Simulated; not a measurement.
## Phonon spectrum of NaNbF₆

Level of theory: DFT PBE, scalar-relativistic, plane waves, PAW. Cutoff 420 eV, 6×6×4 k-points (Γ-centred), fixed occupations. No spin polarisation. Phonons by linear response, acoustic sum rule imposed.

The cell, relaxed at this level:
```
Na Nb F
1.0
     5.30519    0.00000    0.00000
    -2.65260    4.59443    0.00000
     0.00000    0.00000    5.52164
Na Nb F
1 1 6
Cartesian
  0.0000 3.0630 2.7608
  2.6526 1.5315 0.0000
  4.1300 1.7070 1.2157
  1.7619 2.7231 1.2157
  2.0659 0.1643 1.2157
  4.1300 1.7070 4.3060
  1.7619 2.7231 4.3060
  2.0659 0.1643 4.3060
```

The cell was found from a structure generator's guess, not taken from experiment. The q mesh is coarse, so values between its points are rough. Modes under 40 cm⁻¹ are poorly fixed.

Force constants from linear response on a 2×2×1 q mesh.

Task: Is the structure dynamically stable on the q mesh?

Result: No: at q = (0.000, -0.500, 0.000) a mode is imaginary, 39i cm⁻¹.

Task: Give the frequencies (cm⁻¹) at the zone-boundary points of high symmetry (interpolated where a point lies off the q mesh).

Result:
| point | q | frequencies |
| --- | --- | --- |
| M | 0.500 0.000 0.000 | 39i 31 36 60 66 70 78 143 163 173 187 195 260 264 279 307 314 356 486 499 577 600 641 652 |
| K | 0.333 0.333 0.000 | 34i 50 52 57 61 62 69 152 162 168 188 197 259 268 270 311 312 356 488 500 573 614 639 641 |
| A | 0.000 0.000 0.500 | 24 24 29 29 43 94 100 137 137 192 192 216 261 261 289 298 298 359 504 504 573 573 634 694 |
| L | 0.500 0.000 0.500 | 37i 17 36 40 62 68 82 140 166 184 195 204 259 266 293 302 316 347 512 548 580 600 602 629 |
| H | 0.333 0.333 0.500 | 43i ≈0 45 49 57 68 79 146 166 181 194 206 260 265 293 306 313 346 518 548 587 590 597 629 |

The PBE phonon run behind this took 16 min (wall time) on one thread of Arm Neoverse V2, with a peak memory of 1.6 GiB. The command was `dft run input.yaml --threads 1 --pin off --max-ram 2560MiB --backend cpu --events-out ev --progress --plain --runs-dir out`. The host was shared with other jobs. The program was a development build.
